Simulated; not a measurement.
Computed with an electronic-structure code, DFT PBE, scalar-relativistic, plane waves, PAW. All cells share a 420 eV cutoff and Γ-centred k meshes spaced at most about 0.3 Å⁻¹ (about 0.25 or finer for metals, 2π included). No spin polarisation in the final relaxations.

All energies are static (0 K, no zero-point motion). All come from trial cells, and lower structures may exist.

Question: Order these relaxed structures of Ga2BSb3 by energy, lowest first, with the energy over the lowest of them.
1.

Space group I-4m2 (No. 119). a = 4.141 Å, b = 4.141 Å, c = 18.011 Å, α = 90.00°, β = 90.00°, γ = 90.00°
```
atom  site  symmetry       x       y       z
  Ga    4e      2mm. 0.5000  0.5000  0.3401
   B    2b      -4m2  0.5000  0.5000  0.0000
  Sb    2d      -4m2  0.5000  0.0000  0.2500
  Sb    4f      2mm. 0.0000  0.5000  0.0690
```

2.

Space group Cmc2_1 (No. 36). a = 12.466 Å, b = 7.192 Å, c = 6.805 Å, α = 90.00°, β = 90.00°, γ = 90.00°
```json
{"atom": "Ga", "site": "8b", "symmetry": "1", "x": "0.8392", "y": "0.6649", "z": "0.5010"}
{"atom": "B", "site": "4a", "symmetry": "m..", "x": "0.0000", "y": "0.1479", "z": "0.4963"}
{"atom": "Sb", "site": "8b", "symmetry": "1", "x": "0.8507", "y": "0.6928", "z": "0.8924"}
{"atom": "Sb", "site": "4a", "symmetry": "m..", "x": "0.0000", "y": "0.1377", "z": "0.8416"}
```

Answer: 2 (0 meV/atom), 1 (71 meV/atom). Forms: 2 Ga and B ordered on wurtzite sites, Cmc2_1; 1 Ga and B ordered on zinc blende sites, I-4m2. Counting Sb atoms around B and Ga (those within 1.25 times the shortest such distance or 1.15 times the sum of covalent radii): cell 2 has Ga 4, B 4; cell 1 has Ga 4, B 4. Even the lowest lies +0.07 eV/atom against the elements.

Spin–orbit coupling, which can matter for Sb, is left out. Cells relaxed within their symmetry can be saddle points. Some types were kept out of the candidates beforehand, so the set may lack a known form.

Of two of the runs behind this (PBE cell relaxation; inputs of 6 to 12 atoms), the shorter took 7.2 min of wall time and the longer 9.4 min, on one thread of Arm Neoverse V2. Launch command: `dft run input.yaml --threads 1 --pin off --max-ram 2560MiB --backend cpu --events-out ev --progress --plain --runs-dir out`. The hosts were shared, so the times are rough. The program was a development build.
